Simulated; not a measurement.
GaF:

```
CELL_PARAMETERS angstrom
0.00000 2.57696 2.57696
2.57696 0.00000 2.57696
2.57696 2.57696 0.00000
ATOMIC_POSITIONS crystal
Ga 0.25000 0.25000 0.25000
F 0.00000 0.00000 0.00000
```

The cell was built by a generator and needn't be a form met in nature.

```yaml
Program: an electronic-structure code
Task: relaxation of cell and atoms
Functional: RPBE
Dispersion: D4
Potentials_or_basis: built-in PAW
Cutoff: "420 eV (not typed: the program's choice for these potentials)"
k_mesh: 9 × 9 × 9
Occupations: fermi-dirac, width 0.05 eV
Spin: no spin polarisation
```

At the start: volume 17.11 Å³/atom.

Where does the relaxation end?

It ends after 12 steps and the volume is 22.50 Å³/atom (+31.5 %); space group F-43m (No. 216, to 0.05 Å).

The path:
| step | energy change (eV) | largest force (eV/Å) | volume (Å³) |
| --- | --- | --- | --- |
| 1 | 0.0000 | 0.0000 | 34.23 |
| 2 | -0.3495 | 0.0000 | 39.44 |
| 3 | -0.5735 | 0.0000 | 45.20 |
| 4 | -0.5966 | 0.0000 | 43.89 |
| 5 | -0.5990 | 0.0000 | 43.38 |
| 6 | -0.5989 | 0.0000 | 43.47 |
| 7 | -0.6739 | 0.0000 | 43.47 |
| 8 | -0.6817 | 0.0000 | 44.49 |
| 9 | -0.6819 | 0.0000 | 44.82 |
| 10 | -0.6818 | 0.0000 | 44.90 |
| 11 | -0.6816 | 0.0000 | 45.00 |
| 12 | -0.6845 | 0.0000 | 45.00 |

Final structure:
```cif
data_structure
_symmetry_space_group_name_H-M 'P 1'
_symmetry_Int_Tables_number 1
_cell_length_a 3.9924
_cell_length_b 3.9924
_cell_length_c 3.9924
_cell_angle_alpha 60.000
_cell_angle_beta 60.000
_cell_angle_gamma 60.000
_cell_volume 45.00
loop_
_atom_site_label
_atom_site_type_symbol
_atom_site_fract_x
_atom_site_fract_y
_atom_site_fract_z
_atom_site_occupancy
Ga1 Ga 0.25000 0.25000 0.25000 1
F1 F 0.00000 0.00000 0.00000 1
```

Caveat: the volume moved by over 15 %; the plane-wave basis is chosen anew once the cell has moved, so the energies of steps on either side of that aren't comparable; the PAW data sets come from PBE, with cores solved anew for the run's functional, which leaves a small shift of forces and pressure.

A run of the RPBE+D4 cell relaxation behind this (2 atoms in its input) took 16 s of wall time on 2 threads of Arm Neoverse V2, with a peak memory of 0.32 GiB. Launch command: `dft run input.yaml --threads 2 --pin off --max-ram 5632MiB --backend cpu --events-out ev --progress --plain --runs-dir out`. The host was shared, so the time is rough. The program was a development build.
